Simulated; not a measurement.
**AlCl: the effect of strain**

AlCl:

```
CELL_PARAMETERS angstrom
0.00000 2.84863 2.87712
2.84863 0.00000 2.87712
2.84863 2.84863 0.00000
ATOMIC_POSITIONS crystal
Al 0.50000 0.50000 0.50000
Cl 0.00000 0.00000 0.00000
```

The cell was built by a generator and needn't be a form met in nature.

The cell isn't the ideal one: strained by +1 %.

Alike in all runs:

* Program: an electronic-structure code
* Task: relaxation of the atoms
* Functional: PBE
* Potentials or basis: built-in PAW
* Cutoff: 420 eV (not typed: the program's choice for these potentials)
* k mesh: 8 × 8 × 8
* Occupations: fermi-dirac, width 0.05 eV
* Spin: no spin polarisation

Each run relaxes the cell or the atoms first.

| strain | gap on the mesh (eV) | pressure (GPa) |
| --- | --- | --- |
| 0.01 | 0.47 | 5.3 |
| 0.02 | 0.41 | 5.0 |
| 0.04 | ? | ? |

Question: What does the run with strain 0.04 give?

Answer: gap on the mesh 0.30 eV; pressure 4.3 GPa.

Caveats: the relaxation stopped at its first step, so nothing moved; the thresholds are loose for stress.

A k mesh can miss the band edges.

Timing: 3 timed runs behind this (PBE relaxation; inputs of 2 atoms) took 0.96 to 0.98 s of wall time each, on 2 threads of Arm Neoverse V2. Launch command: `dft run input.yaml --threads 2 --pin off --max-ram 5632MiB --backend cpu --events-out ev --progress --plain --runs-dir out`. The hosts were shared, and the program was a development build.
